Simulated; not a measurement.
## NaFeO2-type NaGdS2

Level of theory: DFT, PBE, scalar-relativistic, collinear spin; plane waves to 420 eV with PAW datasets, 10×10×10 k-mesh, Gaussian smearing of 0.05 eV; PAW files: the program's generated set soft_2.

```
CELL_PARAMETERS angstrom
2.01779 1.16497 6.67475
-2.01779 1.16497 6.67475
0.00000 -2.32994 6.67475
ATOMIC_POSITIONS crystal
Na 0.50000 0.50000 0.50000
Gd 0.00000 0.00000 0.00000
S 0.25736 0.25736 0.25736
S 0.74264 0.74264 0.74264
```

The start was a prototype's sites filled with these elements; the Crystallography Open Database holds the compound in this structure.

The geometry is fixed. Moments are started on Gd in several ways. q is the propagation vector of an order in a doubled cell, in units of this cell's reciprocal vectors; doubled cells take an equivalent mesh or are counted from a ferromagnetic run in the same cell, unless said otherwise. Energies count from the first row, the state in which the cell was relaxed.

The starts:
- ferromagnetic
- no spin polarisation
- antiparallel, q = (0, 0, 1/2)
- antiparallel, q = (0, 1/2, 1/2)
- antiparallel, q = (1/2, 1/2, 1/2)

(1) Which start ends lowest?

Answer:

(1) Lowest, alike within 0.5 meV/atom: antiparallel, q = (0, 0, 1/2); antiparallel, q = (0, 1/2, 1/2), though «antiparallel, q = (1/2, 1/2, 1/2)» and «ferromagnetic» lie within 1.2 meV/atom, too near to part.

```json
{"start": "ferromagnetic", "largest typed moment (μB)": "7.00", "ΔE (meV/atom)": "0.0", "gap on the mesh (eV)": "1.75", "P (GPa)": "0.0", "final spin moments (μB)": "Gd 6.90"}
{"start": "no spin polarisation", "largest typed moment (μB)": "0.00", "ΔE (meV/atom)": "1969.2", "gap on the mesh (eV)": "metal", "P (GPa)": "-0.8", "final spin moments (μB)": "none"}
{"start": "antiparallel, q = (0, 0, 1/2)", "largest typed moment (μB)": "7.00", "ΔE (meV/atom)": "-1.2", "gap on the mesh (eV)": "1.95", "P (GPa)": "0.0", "final spin moments (μB)": "Gd 6.89, -6.89"}
{"start": "antiparallel, q = (0, 1/2, 1/2)", "largest typed moment (μB)": "7.00", "ΔE (meV/atom)": "-1.2", "gap on the mesh (eV)": "1.97", "P (GPa)": "0.0", "final spin moments (μB)": "Gd 6.89, -6.89"}
{"start": "antiparallel, q = (1/2, 1/2, 1/2)", "largest typed moment (μB)": "7.00", "ΔE (meV/atom)": "0.0", "gap on the mesh (eV)": "1.81", "P (GPa)": "0.0", "final spin moments (μB)": "Gd 6.90, -6.90"}
```

The atoms aren't at rest in: no spin polarisation (forces up to 0.21 eV/Å), so relaxing would lower that row.

The row without spin polarisation prices the pairing of the open shell's electrons, not a magnetic ordering energy.

Only orders that fit these small cells were tried, so the real crystal's order may be another.

Hund's first rule gives Gd³⁺ with 7 f electrons 7 unpaired spins, a spin moment of 7 μB; the run has 6.89 μB on Gd (atomic spheres) and 7.14 f electrons on orthogonalised orbitals. The moment is close to the ion's, so in this run the shell is localised and nearly fully polarised.

Semilocal functionals without a U place occupied f levels too high and empty ones too low, so gaps that touch them come out too small. Scalar-relativistic only: spin–orbit splittings of the heavy atoms' levels are missing. Site moments are of spin, integrated over atomic spheres.

Run times: 7 of the runs behind this (inputs of 4 to 8 atoms) needed 30 s to 4.2 min of wall time each (median 2.2 min), on 2 threads of Arm Neoverse N1. Of these: PBE single point (5 runs, 4 to 8 atoms), 30 s to 3.4 min each; PBE cell relaxation (4 atoms), 4.2 min. Launch command: `dft run input.yaml --threads 2 --pin off --max-ram 2662MiB --backend cpu --events-out ev --progress --plain --runs-dir out`. This isn't a like-for-like benchmark. The hosts were shared with other jobs. The program was a development build.
